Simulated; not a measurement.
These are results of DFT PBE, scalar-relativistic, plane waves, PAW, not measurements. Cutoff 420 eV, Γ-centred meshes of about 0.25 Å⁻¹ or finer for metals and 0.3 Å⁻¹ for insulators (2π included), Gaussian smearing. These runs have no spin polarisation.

A search over trial structures of AlRuN gave this relaxed cell.

```
CELL_PARAMETERS angstrom
5.18649 0.00000 0.00000
0.00000 2.97639 0.00000
-0.11518 0.00000 9.45406
ATOMIC_POSITIONS crystal
Al 0.83147 0.00000 0.27216
Al 0.32933 0.50000 0.27698
Al 0.67032 0.50000 0.55109
Al 0.16725 0.00000 0.55556
Ru 0.46853 0.00000 0.99509
Ru 0.01789 0.50000 0.99005
Ru 0.81024 0.00000 0.79410
Ru 0.37596 0.50000 0.78508
N 0.49495 0.00000 0.21174
N 0.99800 0.50000 0.20730
N 0.83658 0.00000 0.47671
N 0.33281 0.50000 0.48015
```

**Question.** Is it a true minimum?

**Answer.** As far as tested, yes. The phonons at Γ show no imaginary mode. (Phonon run: 6×10×4 k mesh, Gaussian smearing of 0.10 eV.) After random moves of the atoms it relaxes back. Other q points weren't tested. The optical modes at Γ run from 83 to 792 cm⁻¹. Al on its first site is surrounded by 4 N at 1.83–1.93 Å, 9 Al at 2.98–3.18 Å and 3 Ru at 3.21 Å; around Al on its second site lie 4 N at 1.83–1.92 Å, 9 Al at 2.98–3.15 Å and 3 Ru at 3.14 Å; around Ru on its first site lie 1 N at 2.05 Å, 3 Ru at 2.52–2.61 Å, 2 Ru at 2.77 Å and 2 Ru at 2.98 Å; around N on its first site lie 3 Al at 1.83 Å and 1 Ru at 2.05 Å; 8 more sites not described.

Phonons of metals hang on the k mesh and the smearing.

Wall-clock times, where recorded: PBE cell relaxation (12 atoms), 4.6 min on one thread; PBE phonon run, 11 min on 3 threads. They ran on Intel Xeon Platinum 8375C (Ice Lake). Launch command of the longer: `dft run input.yaml --threads 3 --pin off --max-ram 7680MiB --backend cpu --events-out ev --progress --plain --runs-dir out`. Each time covers all that its run computed. The hosts were shared, and the program was a development build.
